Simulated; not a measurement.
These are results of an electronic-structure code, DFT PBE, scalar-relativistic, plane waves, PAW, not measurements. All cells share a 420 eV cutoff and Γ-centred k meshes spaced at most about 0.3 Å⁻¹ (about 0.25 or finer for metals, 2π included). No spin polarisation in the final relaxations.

All energies are static (0 K, no zero-point motion).

Two forms of MgH2 were relaxed alike.

1.

```xyz
6
Lattice="2.4058 -2.3976 0.0000 2.4058 2.3976 0.0000 0.0000 0.0000 4.7400" Properties=species:S:1:pos:R:3 pbc="T T T"
Mg    0.0000    0.0000    0.0000
Mg    2.4058    0.0000    2.3700
H     3.6087    1.0312    1.1850
H     3.6087   -1.0312    3.5550
H     1.2029   -1.0312    3.5550
H     1.2029    1.0312    1.1850
```

2.

```xyz
9
Lattice="5.7177 0.0000 0.0000 -2.8589 4.9517 0.0000 0.0000 0.0000 6.2817" Properties=species:S:1:pos:R:3 pbc="T T T"
Mg   -1.4294    2.4758    4.1878
Mg    1.4294    2.4758    2.0939
Mg    2.8589    0.0000    0.0000
H     2.8589    2.8742    3.1409
H     0.0000    2.0775    3.1409
H     3.9186    1.0387    5.2348
H    -1.0597    3.9130    5.2348
H     1.7991    1.0387    1.0470
H     1.0597    3.9130    1.0470
```

Question: Which would you expect to be lower, and how large is the difference?

Answer: They are level within the accuracy (4 meV/atom apart, with cell 1 the lower in these runs). Cell 1 has space group Cmce (No. 64), 9.1 Å³/atom and no gap on its mesh; cell 2 has space group P6_222 (No. 180), 19.8 Å³/atom and a gap of 5.17 eV. Counting H atoms around Mg (those within 1.25 times the shortest such distance or 1.15 times the sum of covalent radii; a plus sign parts nearer from farther groups), cell 1 has Mg 4+4 and cell 2 has Mg 4. Both come from invented guesses. The part of the Crystallography Open Database at hand lists MgH2 in space group No. 136, which no cell shown has.

For metals, differences of a few meV/atom aren't resolved. Kohn–Sham gaps at this level usually fall short of measured ones. With hydrogen, zero-point motion can shift such differences by 10 meV/atom or more. Cells relaxed within their symmetry can be saddle points.

Timing: of two of the runs behind this (PBE cell relaxation; inputs of 6 to 9 atoms), the shorter needed 26 s of wall time and the longer 44 s, on one thread of Arm Neoverse V2 or Intel Xeon Platinum 8488C (Sapphire Rapids). Launch command: `dft run input.yaml --threads 1 --pin off --max-ram 2560MiB --backend cpu --events-out ev --progress --plain --runs-dir out`. The hosts were shared, and the program was a development build.
